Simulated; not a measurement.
## Ionic part of the dielectric constant of LiBr, mode by mode

The calculation used DFT PBE, scalar-relativistic, plane waves, PAW. Cutoff 420 eV, 8×8×8 k-points (Γ-centred), fixed occupations. No spin polarisation. Phonons by linear response, acoustic sum rule imposed.

Space group I4/mmm (No. 139), tetragonal, a = 3.767 Å, c = 16.014 Å. Around Li lie 5 Br at 2.61–2.69 Å; Br has 5 Li at 2.61–2.69 Å.

The structure comes from a generated guess, relaxed at this level; another structure or a mixture of phases may lie lower. No dispersion correction is applied, so modes and constants that involve weak contacts between layers, chains or molecules come out too soft.

The primitive cell has V = 113.64 Å³ and ε∞,zz = 2.162. Each polar mode adds Δε = (4.92064×10⁷/V)·S/ν² along z, with S its oscillator strength in e²/amu, ν in cm⁻¹ and V in Å³.

Question: From these modes, find each Δε and ε0,zz.
```csv
ν (cm⁻¹),S_zz (e²/amu)
277.09,0.1286
```

Answer:
```tsv
ν (cm⁻¹)	Δε
277.09	0.73
```

The sum is 0.73, so ε0,zz = 2.89; the run's tensor has 2.89.

Question: Where do the longitudinal modes lie for a wave vector along z?

Answer: At 320.22 cm⁻¹. The Lyddane–Sachs–Teller product Π(ν_LO/ν_TO)² = 1.34 agrees with ε0/ε∞ = 1.34.

Run time: the PBE phonon run behind this needed 6.5 min of wall time on one thread of Arm Neoverse V1, with a peak memory of 1.4 GiB. The command was `dft run input.yaml --threads 1 --pin off --max-ram 2048MiB --backend cpu --events-out ev --progress --plain --runs-dir out`. The host was shared with other jobs. The program was a development build.
